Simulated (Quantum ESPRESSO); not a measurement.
Here is a Quantum ESPRESSO 7.5 calculation.

Contents of pw.in:

```
&CONTROL
  calculation = 'scf'
  prefix = 'pwscf'
  outdir = './tmp'
  pseudo_dir = './pseudo'
  tprnfor = .true.
  tstress = .true.
  disk_io = 'nowf'
/
&SYSTEM
  ibrav = 0
  nat = 2
  ntyp = 2
  ecutwfc = 60
  ecutrho = 440
  nbnd = 16
  input_dft = 'pbesol'
  occupations = 'smearing'
  smearing = 'fd'
  degauss = 0.00367493
/
&ELECTRONS
  conv_thr = 4d-10
  electron_maxstep = 120
  mixing_beta = 0.5
/
ATOMIC_SPECIES
Mo    95.9500 Mo_ONCV_PBE-1.0.oncvpsp.upf
P     30.9738 P.pbe-n-rrkjus_psl.1.0.0.UPF
CELL_PARAMETERS bohr
   0.0000000000    4.6784516585    4.6784516585
   4.6784516585    0.0000000000    4.6784516585
   4.6784516585    4.6784516585    0.0000000000
ATOMIC_POSITIONS bohr
Mo     4.6784516585    4.6784516585    4.6784516585
P      0.0000000000    0.0000000000    0.0000000000
K_POINTS automatic
9 9 9 0 0 0
```

Potentials or basis: SSSP 1.3 efficiency PBE.

Command:

```bash
$ OMP_NUM_THREADS=1 pw.x -in pw.in > pw.out
```

(1) Estimate the band gap on the k mesh.

(2) What does it give for the pressure?

Answers

(1) none (metal or under the smearing width).

(2) -5.2 GPa.

Caveat: the potentials were made for another functional, which shifts forces and pressure.

Timing: the PBEsol single point behind this (2 atoms in its input) took 20 s (wall time) on one thread of Arm Neoverse V1. The host was shared with other jobs.
